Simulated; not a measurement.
# La3In (antiAuCu3): equation of state

An exercise on one series of results from a longer session: the logs are not shown, and one member is left open.

Program: an electronic-structure code. Level of theory: DFT r²SCAN, scalar-relativistic, plane waves, PAW. These are calculated values, not measurements.

2 further runs of the same task are left out: 2 that didn't finish. Runs told in other sessions of the task aren't counted.

## The starting structure

It takes space group Pm-3m (No. 221, cubic). The conventional cell has a = 5.074 Å, b = 5.074 Å, c = 5.074 Å, α = 90.00°, β = 90.00°, γ = 90.00°. La (site symmetry 4/mmm) is surrounded by 8 La at 3.59 Å and 4 In at 3.59 Å. Around In (site symmetry m-3m) lie 12 La at 3.59 Å.

As a file:

```cif
data_structure
_symmetry_space_group_name_H-M 'P 1'
_symmetry_Int_Tables_number 1
_cell_length_a 5.0735
_cell_length_b 5.0735
_cell_length_c 5.0735
_cell_angle_alpha 90.000
_cell_angle_beta 90.000
_cell_angle_gamma 90.000
_cell_volume 130.60
loop_
_atom_site_label
_atom_site_type_symbol
_atom_site_fract_x
_atom_site_fract_y
_atom_site_fract_z
_atom_site_occupancy
La1 La 0.00000 0.50000 0.50000 1
La2 La 0.50000 0.50000 0.00000 1
La3 La 0.50000 0.00000 0.50000 1
In1 In 0.00000 0.00000 0.00000 1
```

This cell comes from an earlier session at r²SCAN: 32.649 Å³/atom at 0.00 GPa, on a 8×8×8 mesh.

Volume factors to run: 0.980, 1.020, 0.960, 1.040, 1.070.

The first run:

input.yaml reads:

```yaml
crystal:
  lattice:
    - [5.0394645532, 0.0, 0.0]
    - [0.0, 5.0394645532, 0.0]
    - [0.0, 0.0, 5.0394645532]
  atoms:
    - { symbol: La, position: [0.0, 0.5, 0.5] }
    - { symbol: La, position: [0.5, 0.5, 0.0] }
    - { symbol: La, position: [0.5, 0.0, 0.5] }
    - { symbol: In, position: [0.0, 0.0, 0.0] }
basis:
  ecutwfc: 500
  ecutrho_ratio: 4
kpoints:
  mp_grid: { grid: [8, 8, 8] }
hamiltonian:
  xc: r2scan
scf:
  occupations: { method: gaussian, width: 0.05 }
output:
  forces: true
  stress: true
  eigenvalues: true
```

Started as:

```sh
dft run input.yaml --threads 4 --pin off --max-ram 7168MiB --backend cpu --events-out ev --progress --plain --runs-dir out
```

Among the steps run: At 0.980 of the relaxed volume; Volume × 1.020; Scaling the volume by 0.960; Scaling the volume by 1.040; Volume × 1.070.

One of the session's tables, all rows but one given; the rest of the session is left out.

It belongs to the step «Energy and pressure against volume». 

| volume (Å³/atom) | energy (meV/atom) | pressure (GPa) |
| --- | --- | --- |
| 31.343 | 6.52 | 1.73 |
| 31.996 | 1.50 | 0.82 |
| 32.649 | 0.00 | 0.00 |
| 33.302 | 1.64 | -0.74 |
| 33.955 | ? | ? |
| 34.934 | 17.67 | -2.32 |

Q: Estimate the row for volume (Å³/atom) = 33.955 from the others.

Worked estimate for «energy (meV/atom)». A straight line through the neighbours (33.302, 1.64) and (34.934, 17.67) gives 1.64 + (17.67 − 1.64) × (33.955 − 33.302) / (34.934 − 33.302) = 8.05; a parabola fitted to 3 rows on both sides gives 6.01.

The run gave: energy (meV/atom): 6.12; pressure (GPa): -1.41. In «energy (meV/atom)» the line misses by +1.93 and the parabola by -0.11.

Cost: 6 of the runs behind this (r2SCAN single point; inputs of 4 atoms) took 5.1 to 22 s of wall time each (median 5.5 s), on 4 threads of Arm Neoverse V2. The hosts were shared, so the times are rough. The program was a development build.
